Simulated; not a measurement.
## Guessed and relaxed cells of P₃Ir

The cell of P₃Ir is invented: random cell by space group and Wyckoff sites (P4/mmm, No. 123). The dimensions are guesses.

start:

Space group P4/mmm (No. 123). a = 4.268 Å, b = 4.268 Å, c = 4.472 Å, α = 90.00°, β = 90.00°, γ = 90.00°
```csv
atom,site,symmetry,x,y,z
P,2g,4mm,0.0000,0.0000,0.1681
P,1c,4/mmm,0.5000,0.5000,0.0000
Ir,1d,4/mmm,0.5000,0.5000,0.5000
```

The calculation used DFT PBE, scalar-relativistic, plane waves, PAW. Cutoff 420 eV, Gaussian smearing, Γ-centred meshes. Cell and atoms relax first on a coarse mesh and then on a finer one. In between, the cell is made exact in the group found at 0.06 Å. In metals the finer mesh still leaves noise of several meV/atom or more. The steps can't lower the symmetry of their start. No spin polarisation in the relaxation; trial moments died out in a coarse test.

end:

Space group P4/mmm (No. 123). a = 2.934 Å, b = 2.934 Å, c = 6.533 Å, α = 90.00°, β = 90.00°, γ = 90.00°
```
atom  site  symmetry       x       y       z
   P    2g       4mm  0.0000  0.0000  0.2583
   P    1c     4/mmm  0.5000  0.5000  0.0000
  Ir    1d     4/mmm  0.5000  0.5000  0.5000
```

The symmetry stays P4/mmm (No. 123). The volume per atom shrinks by 31.0 %, from 20.4 to 14.1 Å³. The shortest distance goes from 1.50 Å (P–P) to 2.61 Å (P–Ir). The ratio c/a of the conventional cell changes by a factor of 2.12. The energy falls by about 2.3 eV/atom (the start's value is from the coarse mesh).

* Volume per atom: 14.06 Å³
* Density: 8.42 g/cm³
* Energy over the elements: +0.38 eV/atom
* Gap on the 16×16×8 mesh of the 4-atom cell: 0 eV (a metal)

Formation energies are uncorrected and refer to the elements' standard structures at the same level. The references include black phosphorus. The separate elements lie lower, so it is unstable against them.

The last run used Gaussian smearing of 0.10 eV. These runs have no spin–orbit coupling, which can matter for Ir. The reference form of P is held partly by dispersion forces, which this level lacks. Symmetry constrained the relaxation, so the result can be a saddle point. In all, the 4 runs took 2.3 min on 1 thread of Arm Neoverse V1, on a shared host.
